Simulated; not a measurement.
## Settings compared: CuSiO3

Run with:

```bash
dft run input.yaml --threads 1 --pin off --max-ram 2560MiB --backend cpu --events-out ev --progress --plain --runs-dir out
```

input.yaml:

```yaml
crystal:
  lattice:
    - [5.080152, 0.0, 0.0]
    - [-2.540076, 4.399543, 0.0]
    - [0.0, -2.933025, 5.465718]
  atoms:
    - { symbol: Cu, position: [0.0, 0.0, 0.0] }
    - { symbol: Cu, position: [0.5, 0.0, 0.5] }
    - { symbol: Si, position: [0.25, 0.5, 0.75] }
    - { symbol: Si, position: [0.75, 0.5, 0.25] }
    - { symbol: O, position: [0.5181, 0.5, 0.75] }
    - { symbol: O, position: [0.25, 0.7681, 0.75] }
    - { symbol: O, position: [0.9819, 0.2319, 0.75] }
    - { symbol: O, position: [0.4819, 0.5, 0.25] }
    - { symbol: O, position: [0.75, 0.2319, 0.25] }
    - { symbol: O, position: [0.0181, 0.7681, 0.25] }
  symmetry: { tolerance: 0.0003 }
kpoints:
  mp_grid: { grid: [5, 5, 5], shift: [0, 0, 0] }
magnetization:
  spin_polarized: false
scf:
  occupations: { method: fermi_dirac }
hamiltonian:
  pseudopotentials: { kind: paw }
  xc: pbe
basis:
  ecutwfc: 420
output:
  forces: true
  stress: true
  eigenvalues: true
  write_density: true
  write_potential: true
  elf: true
  volumetric_format: npy
```

Origin of the cell: a known structure type with other elements, at an estimated volume, so it need not be a known compound.

The smearing width isn't typed, so it takes its default of 0.1 eV.

Output of this run (shortened):

```
Warning: crystal.lattice misses the space group found at crystal.symmetry.tolerance 3.0e-4 in a digit that the deck types, which is why this is a warning: making the lattice exact moves one o […]
Pseudopotentials: kind: paw
Pseudopotential: Cu, paw, valence charge 19, recommended cutoff 420 eV (normal), Cu.paw
Pseudopotential: Si, paw, valence charge 4, recommended cutoff 420 eV (normal), Si.paw
Pseudopotential: O, paw, valence charge 6, recommended cutoff 420 eV (normal), O.paw
Functional definition: PBE
  exchange = pbe_x(kappa = kappa, mu = beta*pi^2/3)
  correlation = pbe_c(beta = beta)
Crystal: 10 atoms, lattice volume = 122.161 Å³
Basis set: ecut = 420 eV, 2437 PW (Γ), exchange–correlation on 72×72×90 points (8 copies of the dense FFT grid, shifted against one another)
Bands: 51, of which v1, the nominal top of the filled ones, is band 41 counted from 1 (40 counted from 0)
Symmetry: 12 space group operations
[… 8 lines left out …]
Initial density: superposition of atomic densities (neutral atoms: chi_scale 0, normalization atom), corrected by the library's trained network
Functional: x = pbe(κ = 0.804, μ = 0.219515), c = pbe(β = 0.066725)
SCF iter   1: F=—  HF=-17914.780251 eV  Δρ=1.25e-2  dr2=1.11e-1  defer=30
SCF iter   2: F=—  HF=-17914.767588 eV  Δρ=5.41e-3  dr2=3.51e-2  defer=57
SCF iter   3: F=—  HF=-17914.769576 eV  Δρ=6.71e-3  dr2=3.84e-2  defer=57
SCF iter   4: F=—  HF=-17914.764771 eV  Δρ=2.03e-3  dr2=5.34e-3  defer=57
SCF iter   5: F=—  HF=-17914.765025 eV  Δρ=1.65e-3  dr2=2.61e-3  defer=57
SCF iter   6: F=—  HF=-17914.764724 eV  Δρ=1.67e-4  dr2=1.60e-5  defer=57
SCF iter   7: F=—  HF=-17914.764739 eV  Δρ=2.95e-5  dr2=4.10e-7  defer=56
SCF iter   8: F=-17914.764739 eV  HF=-17914.764739 eV  Δρ=4.42e-6  dr2=1.72e-8
SCF 1 converged in 8 iterations: F = -17914.764739 eV  dr2 = 1.72e-8
SCF converged after 8 iterations
Free energy (F): -17914.764739 eV
Harris-Foulkes:  -17914.764739 eV  (|F-HF|=1.08e-8)
Internal energy: -17914.511716 eV  (E = F + TS)
E sigma→0 (E₀):  -17914.638228 eV
Entropy (-TS):   -0.253023 eV (-25.302 meV/atom)
Fermi energy:    5.260259 eV
--- Per-component energies (eV) ---
  E_band       = -1195.768087
  E_kinetic    = 1773.032141
  E_local      = -13561.166003  (includes V_loc(G=0)·N_el)
  E_nonlocal   = 1164.131679
  E_hartree    = 5740.565245
  E_xc         = -734.238624
  E_vxc        = -890.459050  (∫ρ·V_xc dr)
  E_paw        = -5326.617516  (= ΣΔE_a)
  E_vpaw       = -1162.437991  (= ΣTr[D̂ρ^β])
  E_aug_tail   = 0.016262  (compensation charges beyond the density's cutoff)
  E_ewald      = -6970.234899
  E_smearing   = -0.253023  (= −TS)
  Σ components = -17914.764739   (vs F -17914.764739, Δ=0.00e0)
--- Forces (eV/Å), atoms counted from 1 ---
  atom   1  Cu     0.000000     0.000000     0.000000
  atom   2  Cu    -0.000000    -0.000000     0.000000
  atom   3  Si     0.000000     0.000000     0.000000
[… 2 lines left out …]
  atom   6  O     -9.424904    16.324412    -0.000005
  atom   7  O     -9.424904   -16.324412     0.000005
  atom   8  O    -18.849807    -0.000000     0.000000
  atom   9  O      9.424904   -16.324412     0.000005
  atom  10  O      9.424904    16.324412    -0.000005
  max |Σ_I F_I| component: 3.55e-15 eV/Å
--- Stress (GPa, compression-positive) ---
       88.539605       0.000000      -0.000000
        0.000000      88.539605      -0.000033
        0.000000      -0.000033     -10.920044
  P = ⅓ Tr σ = 55.3864 GPa (553.864 kbar)
```

The same input was run again with these changes:

1. `basis.ecutwfc` 420 → "58.8 Ry"
2. `hamiltonian.hubbard` default → { sites: [{ species: Cu, l: d, u_eff: 3.0 }], double_counting: amf }; `hamiltonian.dispersion` default → d4
3. `scf.initial_density.chi_scale` default → 0.3; `scf.n_extra_bands` default → 32; `kpoints.mp_grid.grid` [5, 5, 5] → [2, 2, 2]
4. `kpoints.mp_grid.grid` [5, 5, 5] → [0, 5, 5]; `scf.max_iter` default → 50

```
 run            end  SCF iterations  P (GPa)  max force component (eV/Å)  moment (μB)  ΔE(σ→0) (meV/atom)
base      converged               8    55.39                      18.850            –                   0
   1      converged               8    55.37                      18.847            –               -4.50
   2      converged              11    52.38                      18.846            –                   –
   3      converged              14    55.37                      18.795            –                1.78
   4  input refused               0        –                           –            –                   –
```

Energies are compared only where functional, datasets, charge and starting cell are the same.

Caveats of the base run: no moments, though an odd count or open d shells may carry them; the given cell is far from equilibrium, with atoms too close or a volume far off; the k mesh is coarse if the cell is a metal.

The base run ran for 9.6 s on 1 thread of Arm Neoverse V2, with other jobs on the host, peak memory 0.42 GiB, from the program's own first density.
